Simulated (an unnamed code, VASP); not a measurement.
# Si3S: VASP beside the unnamed code

POSCAR

```
Si3S
1.0
    0.0000000000      3.3482776028      3.3482776028
    3.3482776028      0.0000000000      3.3482776028
    3.3482776028      3.3482776028      0.0000000000
Si S
3 1
Direct
    0.5000000000      0.5000000000      0.5000000000
    0.2500000000      0.2500000000      0.2500000000
    0.7500000000      0.7500000000      0.7500000000
    0.0000000000      0.0000000000      0.0000000000
```

Contents of INCAR.step1:

```
PREC = Accurate
ENCUT = 520
ISMEAR = 0
SIGMA = 0.1
LREAL = F
LASPH = T
NELM = 100
NBANDS = 17
GGA = PE
ALGO = Normal
EDIFF = 1E-4
LWAVE = T
LCHARG = F
```

File INCAR.step2:

```
PREC = Accurate
ENCUT = 520
EDIFF = 1E-6
ISMEAR = 0
SIGMA = 0.1
LREAL = F
LASPH = T
NELM = 100
ALGO = Normal
ISIF = 2
LWAVE = F
LCHARG = T
METAGGA = R2SCAN
LMIXTAU = T
LELF = T
LVHAR = T
NBANDS = 17
ISTART = 1
```

KPOINTS

```
Automatic mesh
0
Gamma
  6 6 6
```

Input for the unnamed code:

```yaml
crystal:
  lattice:
    - [0.0, 3.3482776028, 3.3482776028]
    - [3.3482776028, 0.0, 3.3482776028]
    - [3.3482776028, 3.3482776028, 0.0]
  atoms:
    - { symbol: Si, position: [0.5, 0.5, 0.5] }
    - { symbol: Si, position: [0.25, 0.25, 0.25] }
    - { symbol: Si, position: [0.75, 0.75, 0.75] }
    - { symbol: S, position: [0.0, 0.0, 0.0] }
basis:
  ecutwfc: 500
kpoints:
  mp_grid: { grid: [6, 6, 6] }
hamiltonian:
  xc: r2scan
scf:
  occupations: { method: gaussian, width: 0.1 }
  lower_state_search: "off"
output:
  forces: true
  stress: true
  eigenvalues: true
```

Alike in both runs: task single point; functional r2SCAN; k mesh 6 × 6 × 6; occupations gaussian, width 0.1 eV; no spin polarisation.

|  | VASP | unnamed code |
| --- | --- | --- |
| version | VASP 6.6.1 | unnamed code |
| potentials or method | VASP PAW PBE potentials, release 64 (Si, S) | scalar-relativistic, plane waves, PAW |
| plane-wave cutoff (eV) | 520 | 500 |
| valence electrons in the cell | 18 | 18 |

|  | VASP | unnamed code | unnamed code less VASP |
| --- | --- | --- | --- |
| gap on the k mesh at the Fermi level (eV) | none | none | - |
| pressure (GPa) | -11.6 | -11.6 | +0.04 |

A gap of «none» marks a metal or a gap that the smearing closes.

Caveats: the PAW data sets were made with another functional, which shifts forces and pressure a little (VASP).
